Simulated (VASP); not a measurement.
Crystal: GeH.

```
Ge H
1.0
     3.97000    0.00000    0.00000
    -1.98500    3.43812    0.00000
     0.00000    0.00000    5.54000
Ge H
2 2
Direct
  0.33333 0.66667 0.56679
  0.66667 0.33333 0.43321
  0.33333 0.66667 0.84838
  0.66667 0.33333 0.15162
```

Measurements of this composition are mostly on another form, of space group No. 186.

| Property | Result |
| --- | --- |
| Program | VASP 6.6.1 |
| Task | relaxation of cell and atoms |
| Functional | optB86b-vdW |
| Potentials or basis | VASP PAW PBE potentials, release 64 (Ge_d, H) |
| Cutoff | 600 eV |
| k mesh | 9 × 9 × 6 |
| Occupations | gaussian, width 0.05 eV |
| Spin | no spin polarisation |

At the start: pressure 1.1 GPa; volume 18.90 Å³/atom.

Q: Where does the relaxation end?

A: Over 24 steps the energy falls by 9.1 meV/atom and the volume is 17.64 Å³/atom (-6.7 %); space group P-3m1 (No. 164, to 0.05 Å).

The path:
```
step  energy change (eV)  largest force (eV/Å)  pressure (GPa)  volume (Å³)
   1              0.0000                0.2954            1.07        75.62
   2             -0.0099                0.4017            0.49        77.00
   3             -0.0125                0.1781            0.64        76.56
   4             -0.0167                0.0246           -0.24        77.70
   5             -0.0167                0.0300           -0.23        77.66
   6             -0.0179                0.0345           -0.21        77.59
   7             -0.0186                0.1040           -0.13        77.45
   8             -0.0192                0.0618           -0.19        77.27
   9             -0.0192                0.1121           -0.19        77.17
  10             -0.0201                0.1083           -0.13        76.87
  11             -0.0223                0.0961            0.13        75.98
  12             -0.0245                0.1489            0.65        74.22
  13             -0.0253                0.1367            0.60        74.12
  14             -0.0274                0.1007            0.50        73.79
  15             -0.0307                0.1014            0.30        73.15
  16             -0.0338                0.1309           -0.01        71.85
  17             -0.0355                0.0269           -0.05        71.35
  18             -0.0356                0.0811           -0.02        71.18
  19             -0.0356                0.0651           -0.03        71.23
  20             -0.0358                0.0588           -0.01        71.11
  21             -0.0363                0.0419            0.01        70.73
  22             -0.0363                0.0350            0.00        70.57
  23             -0.0363                0.0409           -0.04        70.56
  24             -0.0364                0.0026           -0.01        70.57
```

Final structure:
```
Ge H
1.0
     4.04379    0.00000    0.00000
    -2.02189    3.50202    0.00000
     0.00000    0.00000    4.98308
Ge H
2 2
Cartesian
  0.0000 2.3347 2.8565
  2.0219 1.1673 2.1266
  0.0000 2.3347 4.4070
  2.0219 1.1673 0.5761
```

Caveat: the PAW data sets were made with another functional, which shifts forces and pressure a little.

Run time: the optB86b-vdW cell relaxation behind this (4 atoms in its input) took 35 min of wall time on one MPI rank of Intel Xeon 6975P-C (Granite Rapids). The command was `mpirun -np 1 vasp_std > vasp.out`. The host was shared with other jobs, which can slow a run.
